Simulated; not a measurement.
## BeF2

```
Be F
1.0
     0.00000    2.28515    2.28515
     2.28515    0.00000    2.28515
     2.28515    2.28515    0.00000
Be F
1 2
Cartesian
  0.0000 0.0000 0.0000
  1.1426 1.1426 1.1426
  3.4277 3.4277 3.4277
```

Atoms are numbered in the order listed.

The structure comes from a relaxation in the same program, started in the fluorite type, and has space group Fm-3m. Whether it is a known phase or the ground state wasn't checked.

Levels of theory: DFT, PBE, all-electron LAPW, scalar-relativistic; DFT, PBE, PAW with the program's default frozen-core files, scalar-relativistic.

For LAPW: a Γ-centred 14×14×14 k mesh, Fermi–Dirac smearing of 0.05 eV, basis error target 0.5 meV/atom, no spin polarisation. PAW takes a cutoff of 420 eV at this cell. The runs share mesh, smearing and spin set-up. Values come from LAPW unless marked.

| Item | Value |
| --- | --- |
| Volume per atom | 7.96 Å³ |
| Pressure at this cell | 0.4 kbar |

(1) Give the computed value. Smallest direct gap on the path.

(2) Predict this quantity. Löwdin charges (with 0.19 e of the cell spilling out of the atomic basis, so their sizes and signs hang on that basis).

(3) Predict this quantity. Band gap.

(4) Give the computed value. Bader charges (from the PAW run).

Results:

(1) 7.28 eV.

(2) Be1 1.58, F2 -0.69 e.

(3) 6.13 eV, indirect from X (0.5, 0, 0.5) to Γ.

(4) Be1 +1.80, F2 -0.90 e.

Of two timed runs behind this (inputs of 3 atoms), the shorter took 22 s of wall time and the longer 24 s, on one thread of Intel Xeon Platinum 8259CL (Skylake/Cascade Lake). Launch command: `dft run input.yaml --threads 1 --pin off --max-ram 3072MiB --backend cpu --events-out ev --progress --plain --runs-dir out`. The hosts were shared with other jobs. The program was a development build.
